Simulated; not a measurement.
Theory: DFT PBE, scalar-relativistic, plane waves, PAW. All cells share a 420 eV cutoff and Γ-centred k meshes spaced at most about 0.3 Å⁻¹ (about 0.25 or finer for metals, 2π included). No spin polarisation in the final relaxations.

Temperature and zero-point effects are left out.

Two forms of CdHg₂O₃ were relaxed alike.

A. Space group I4/mmm (No. 139), tetragonal, a = 3.410 Å, c = 14.964 Å. Cd is surrounded by 6 O at 2.41–2.42 Å; Hg is surrounded by 6 O at 2.41–2.58 Å; O on a site of symmetry 4mm has 4 Hg at 2.41 Å, 1 Cd at 2.42 Å and 1 Hg at 2.58 Å; around O on a site of symmetry 4/mmm lie 4 Cd at 2.41 Å and 2 Hg at 2.47 Å.

B. Space group P-3m1 (No. 164), trigonal, a = 3.440 Å, c = 8.465 Å. Around Cd lie 6 O at 2.38 Å; Hg is surrounded by 6 O at 2.45–2.47 Å; O on a site of symmetry 3m is surrounded by 3 Cd at 2.38 Å and 3 Hg at 2.47 Å; around O on a site of symmetry -3m lie 6 Hg at 2.45 Å.

Question: Which arrangement of the elements on these sites is preferred, and by what margin?

Answer: They are level within the accuracy (under 1 meV/atom apart). The two share one framework of sites and differ in which element sits where. A has Cd and Hg ordered on rock salt sites, space group I4/mmm (No. 139), 14.5 Å³/atom and no gap on its mesh; B has Cd and Hg ordered on rock salt sites, space group P-3m1 (No. 164), 14.5 Å³/atom and no gap. Counting O atoms around Cd and Hg (those within 1.25 times the shortest such distance or 1.15 times the sum of covalent radii; the shortest distance is added where it is long for a bond), A has Cd 6, Hg 6 from 2.4 Å and B has Cd 6, Hg 6 from 2.5 Å. Both come from invented guesses.

For metals, differences of a few meV/atom aren't resolved. These runs have no spin–orbit coupling, which can matter for Hg. Cells relaxed within their symmetry can be saddle points.

Timing: of two of the runs behind this (PBE cell relaxation; inputs of 6 atoms), the shorter took 41 s of wall time and the longer 6.2 min, on one thread of Arm Neoverse V2. Launch command: `dft run input.yaml --threads 1 --pin off --max-ram 2560MiB --backend cpu --events-out ev --progress --plain --runs-dir out`. The hosts were shared, so the times are rough. The program was a development build.
